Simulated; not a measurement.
# A series in volume ratio on RaS

All results are calculated. Plane-wave density functional theory, PAW datasets, Gaussian smearing 0.05 eV: equation of state, the given cell scaled in volume with shape and atoms relaxed at each volume.

The cell before it is scaled or strained (space group F-43m, No. 216):
```
CELL_PARAMETERS angstrom
0.00000 3.56930 3.56930
3.56930 0.00000 3.56930
3.56930 3.56930 0.00000
ATOMIC_POSITIONS crystal
Ra 0.00000 0.00000 0.00000
S 0.25000 0.25000 0.25000
```

Settings of every row: paw set soft_2; functional PBEsol; spin treatment none; moment partition spheres; spin axis none; wave cutoff 600 eV; k mesh 8x8x8; symmetry use detected.

Atom hubbard u: 0 on all atoms.

Limits: the cell comes from a prototype or a list of computed structures and needn't be the stable phase.

```
row  volume ratio  V (Å³/atom)  pressure (GPa)  energy above given cell (meV per atom)
  1          0.96       43.654           1.217                                    6.65
  2          0.98       44.564               ?                                       ?
  3             1       45.473          -0.003                                       0
  4          1.02       46.383          -0.526                                    1.53
  5          1.04       47.292          -0.998                                    5.88
```

Question: what pressure and energy above given cell should row 2 give?

Worked fit of pressure. Take u = (V_r/V)^(2/3) − 1 with V_r = 45.928 Å³ an atom, which is twice the finite (Eulerian) strain; such expansions in the strain, on which the Birch-Murnaghan equation of state is built, carry the rest volume and the bulk modulus. The shown rows have u = 0.03443, 0.00666, -0.00655, -0.01932. Least squares give pressure = −0.2713 + 39.627 × u + 104.52 × u² GPa; a straight line predicts inner rows, each left out in turn, worse (root mean square 0.046 against 0.00073 GPa). All shown rows lie on it to the printed digit. The pressure vanishes at u = 0.0067, or V = 45.47 Å³ an atom, and there the bulk modulus with shape and atoms relaxed is B = −V dP/dV = (2/3)(1 + u) dP/du = 27.5 GPa. The withheld row has u = 0.0203, so the fit gives −0.2713 + 39.627 × (0.0203) + 104.52 × (0.0203)² = 0.576 GPa.

The calculation gave 0.576 GPa. The fit meets it to the printed digit.

Worked fit of energy above given cell. Take u = (V_r/V)^(2/3) − 1 with V_r = 45.928 Å³ an atom, which is twice the finite (Eulerian) strain; such expansions in the strain, on which the Birch-Murnaghan equation of state is built, carry the rest volume and the bulk modulus. The shown rows have u = 0.03443, 0.00666, -0.00655, -0.01932. Least squares give energy above given cell = 0.393 − 116.61 × u + 8665 × u² meV per atom; a straight line predicts inner rows, each left out in turn, worse (root mean square 3.8 against 0.0025 meV per atom). All shown rows lie on it to the printed digit. Its lowest point lies at u = 0.0067, or V = 45.47 Å³ an atom, and the curvature there gives the bulk modulus with shape and atoms relaxed, B = (4/9)(1 + u)² E″(u)/V = 27.5 GPa. The withheld row has u = 0.0203, so the fit gives 0.393 − 116.61 × (0.0203) + 8665 × (0.0203)² = 1.60 meV per atom.

The calculation gave 1.6 meV per atom. The fit meets it to the printed digit.

Time and hardware: 5 of the runs behind this (PBEsol single point; inputs of 2 atoms) took 2 to 8.4 s of wall time each (median 2.1 s), on 4 threads (processor not recorded). The program was a development build.
